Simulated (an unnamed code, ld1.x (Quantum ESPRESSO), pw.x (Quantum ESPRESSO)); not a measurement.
Equation-of-state test of one PAW potential (gold)

ld1.x (Quantum ESPRESSO) 7.5 input, shortened:

```
&input
   title='Au', zed=79., rel=1, dft='PW', iswitch=3,
   config='[Xe] 4f14 5d10 6s1 6p0'
 /
 &inputp
   pseudotype=3, lpaw=.true., tm=.true., lloc=-2, rcloc=2.15,
   nlcc=.true., rcore=2.30,
   which_augfun='PSQ', rmatch_augfun_nc=.true.
 /
6
6S  1  0   1.00   0.00  2.50  2.65  0.0
6S  1  0   0.00   2.85  2.50  2.65  0.0
6P  2  1   0.00   0.00  2.75  3.20  0.0
6P  2  1   0.00   1.85  2.75  3.20  0.0
5D  3  2  10.00   0.00  2.10  2.60  0.0
5D  3  2   0.00   1.55  2.10  2.60  0.0
 &test
   configts(1)='5d10 6s1 6p0'
 /
```

Atomic tests: cutoffs needed: 15 Ry and 25 Ry (the cutoffs (Ry, on a coarse ladder) from which the occupation-weighted sum of valence levels, in a spherical-Bessel basis at the reference potential, stays within 10 and 1 mRy of its value at 400 Ry); ghost test: no extra level below or beside the all-electron valence levels (s, p, d, f tested) (spherical-Bessel basis up to 400 Ry, 20 bohr box); configuration tests: 1 of 9 tests not solved or not reliable.

Crystal test: bcc Au in pw.x 7.5, no spin, 14³ k-points, Fermi–Dirac smearing 0.01 Ry, cutoffs 40/320 Ry. The reference is all-electron LAPW (unnamed code) with the same functional, mesh and smearing; V0 and B0 come from Birch–Murnaghan fits to the pressures at five volumes. Errors are pseudo minus all-electron; Δ is the rms difference of the E(V) curves that follow from these fits, minima aligned, over ±6 % about the mean V0. Mesh and smearing are coarse, so the numbers serve the comparison and aren't converged zero-temperature values; the lattice is a test structure that the element need not adopt.

All-electron: a0 = 3.214 Å (V0 = 16.60 Å³/atom), B0 = 191.7 GPa.

Task: How far does the potential miss the all-electron equation of state?

Result: mean pressure error (GPa): +2.75; a0 (Å): 3.228; a0 error (%): +0.45; B0 error (%): -0.7; Δ (meV/atom): 9.6. The largest radius (3.20 bohr) exceeds half the bond length (2.63 bohr), so the spheres overlap, which is one possible source of error among others. Atomic configuration tests: 1 of 9 tests not solved or not reliable.

```json
{"V (Å³/atom)": "15.767", "P all-electron (GPa)": "11.43", "P pseudo (GPa)": "14.97"}
{"V (Å³/atom)": "16.182", "P all-electron (GPa)": "5.24", "P pseudo (GPa)": "8.32"}
{"V (Å³/atom)": "16.597", "P all-electron (GPa)": "0.01", "P pseudo (GPa)": "2.70"}
{"V (Å³/atom)": "17.012", "P all-electron (GPa)": "-4.39", "P pseudo (GPa)": "-2.04"}
{"V (Å³/atom)": "17.427", "P all-electron (GPa)": "-8.11", "P pseudo (GPa)": "-6.03"}
```

Task: At the middle volume, how do free energy and pressure move when the wave cutoff is lowered (ecutrho held at 320 Ry)?

Result:

| cutoff (Ry) | shift of F (meV/atom) | shift of P (GPa) |
| --- | --- | --- |
| 18 | +46.1 | +0.00 |
| 24 | +13.7 | -0.74 |
| 32 | +3.4 | +0.01 |

The run at the middle volume (104 k-points, 7 iterations) took about 11 s on one core of a shared host (Neoverse-V1, 64 threads, 495 GiB, load 22).
